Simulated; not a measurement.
Theory: DFT PBE, scalar-relativistic, plane waves, PAW. All cells share a 420 eV cutoff and Γ-centred k meshes spaced at most about 0.3 Å⁻¹ (about 0.25 or finer for metals, 2π included). No spin polarisation in the final relaxations.

All energies are static (0 K, no zero-point motion).

Two forms of CsGa3 were relaxed alike.

A. Space group Cmmm (No. 65), orthorhombic, a = 7.128 Å, b = 9.134 Å, c = 4.317 Å. Cs is surrounded by 2 Ga at 3.56 Å, 4 Ga at 3.79 Å and 2 Cs at 4.32 Å; Ga on a site of symmetry m2m has 2 Ga at 2.60 Å, 1 Ga at 2.90 Å and 2 Cs at 3.79 Å; around Ga on a site of symmetry mmm lie 4 Ga at 2.60 Å and 2 Cs at 3.56 Å.

B. Space group Pmmm (No. 47), orthorhombic, a = 4.274 Å, b = 5.311 Å, c = 6.250 Å. Around Cs lie 12 Ga at 4.00–4.10 Å, 2 Cs at 4.27 Å and 2 Cs at 5.31 Å; Ga on a site of symmetry m2m has 3 Ga at 2.54–2.56 Å, 1 Ga at 2.75 Å and 4 Cs at 4.00 Å; around Ga on a site of symmetry mmm lie 4 Ga at 2.54 Å and 4 Cs at 4.10 Å.

**Question.** Which form is favoured at zero pressure, and by what margin per atom?

**Answer.** B is lower, by 125 meV/atom. A has space group Cmmm (No. 65), 35.1 Å³/atom and no gap on its mesh; B has space group Pmmm (No. 47), 35.5 Å³/atom and no gap. Counting all near atoms (those within 1.25 times the shortest distance at each site; a plus sign parts nearer from farther groups; a slash parts the counts of unlike sites), A has Cs 6+10, Ga 2+1/4 and B has Cs 14, Ga 4. Both come from invented guesses. The part of the Crystallography Open Database at hand lists CsGa3 in space group No. 119, which no cell shown has.

Cells relaxed within their symmetry can be saddle points. The Pmmm cell of CsGa3 came from shaking the Cmmm one.

Run times: of two of the runs behind this (PBE cell relaxation; inputs of 4 atoms), the shorter took 1.7 min of wall time and the longer 11 min, on one thread of Intel Xeon 6975P-C (Granite Rapids). Launch command: `dft run input.yaml --threads 1 --pin off --max-ram 2560MiB --backend cpu --events-out ev --progress --plain --runs-dir out`. The hosts were shared with other jobs. The program was a development build.
